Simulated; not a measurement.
What DFT gives for ZrO

```
O Zr
1.0
     0.00000    2.39056    2.39056
     2.39056    0.00000    2.39056
     2.39056    2.39056    0.00000
O Zr
1 1
Cartesian
  0.0000 0.0000 0.0000
  2.3906 2.3906 2.3906
```

Single point with PBE, no spin polarisation. Cutoff 420 eV, PAW datasets, 12×12×12 Γ-centred k mesh, fermi-dirac filling (width 0.1 eV).

(1) Metal or insulator?

(2) What does the stress say?

(3) Is it stable against the elements?

(4) How is the charge shared?

(5) What do density and ELF say about some of the short contacts?

Origin: a known structure type with other elements, at an estimated volume, so it need not be a known compound. Caveats: many states at the Fermi level without spin polarisation, so a magnetic state may lie lower; atoms or cell far from equilibrium.

Results:

(1) It is a metal, with about 1.1 states/eV a cell as the mean within 0.25 eV of the Fermi level, mostly Zr d (76 %) and O p (13 %).

(2) The pressure is -17.6 GPa (compression positive), so with the atoms held at these fractions the cell would first shrink.

(3) -2.17 eV an atom against the elements' usual phases (free molecules for gases, crystals otherwise, with no correction for O₂ or N₂), so it is bound against them; other compounds may still compete. Relaxing would lower it.

(4) Bader charges in e: Zr +1.56, O -1.56. In the mean Zr gives up most and O takes most.

(5) O–Zr at 2.39 Å: least valence density 0.31 e/Å³ and ELF 0.08 there. These are pseudo-fields; inside the PAW spheres they differ from the all-electron ones.

The run behind this (2 atoms in its input) took 10 s of wall time on one thread (processor not recorded). The program was a development build.
